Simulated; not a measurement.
Method: r2SCAN, no spin polarisation; PAW, plane waves to 500 eV, 3×5×2 (shifted by 0, 0.5, 0 steps) mesh, fermi-dirac occupations (width 0.0817 eV), atoms fixed.

Computed maps in the lattice plane spanned by a (left to right, 7.43 Å, 23 points from zero) and c (bottom to top, 9.75 Å, 26 points from zero), 91° apart, at height 0.249 along b. The fields are smooth PAW ones with compensation charges, not the true ones near nuclei.

Valence density. Digits on a logarithmic scale: 0 up to 0.03 e/Å³, each further digit a factor of 1.6, 9 from 1.3 e/Å³ up:
```
57875311124567776531013
23443211245689997642001
01121112346799999642100
12222222356899999753100
34444333346799998643212
56666543335678877543234
78987653223456665433346
99999753211233443333457
99999753100011222223467
99999753100001111123457
78997642100134432112346
56766532002467764211234
44555432113699996311123
23456664324799997411112
23578987634699996311222
34799999753468864222233
35799999853234432222333
34799999852112233333333
33589998642212456765433
22356765433234689987532
11233333333335899998632
33443222333346899999742
57875322233335899998633
89998521222224689987435
99999531112234566654235
89998521112345555431124
```

The cell is LaTeF. Which atoms lie within 0.2 Å of this plane, and where (fractions of a and c)?

La at (0.22, 0.34), La at (0.72, 0.16), F at (0.09, 0.04), F at (0.59, 0.46), Te at (0.09, 0.65), Te at (0.60, 0.85). The whole cell:
```
CELL_PARAMETERS angstrom
7.42865 0.04765 -0.04241
0.02537 3.92093 0.04672
-0.05574 0.11532 9.74820
ATOMIC_POSITIONS crystal
La 0.22406 0.24871 0.34223
La 0.27450 0.75814 0.84836
La 0.72384 0.24539 0.15606
La 0.78181 0.75867 0.65247
F 0.08853 0.24298 0.03754
F 0.40836 0.75274 0.53597
F 0.58579 0.24778 0.46106
F 0.91083 0.75016 0.96508
Te 0.09054 0.25492 0.65161
Te 0.40119 0.74749 0.15145
Te 0.59835 0.23592 0.85424
Te 0.91546 0.77888 0.34812
```

Origin: a known structure type with other elements, at an estimated volume, so it need not be a known compound. Caveats: atoms or cell far from equilibrium; f levels without a U or exact exchange are poorly placed.

Cost: the run behind this (12 atoms in its input) took 3.5 min on one thread (processor not recorded). The program was a development build.
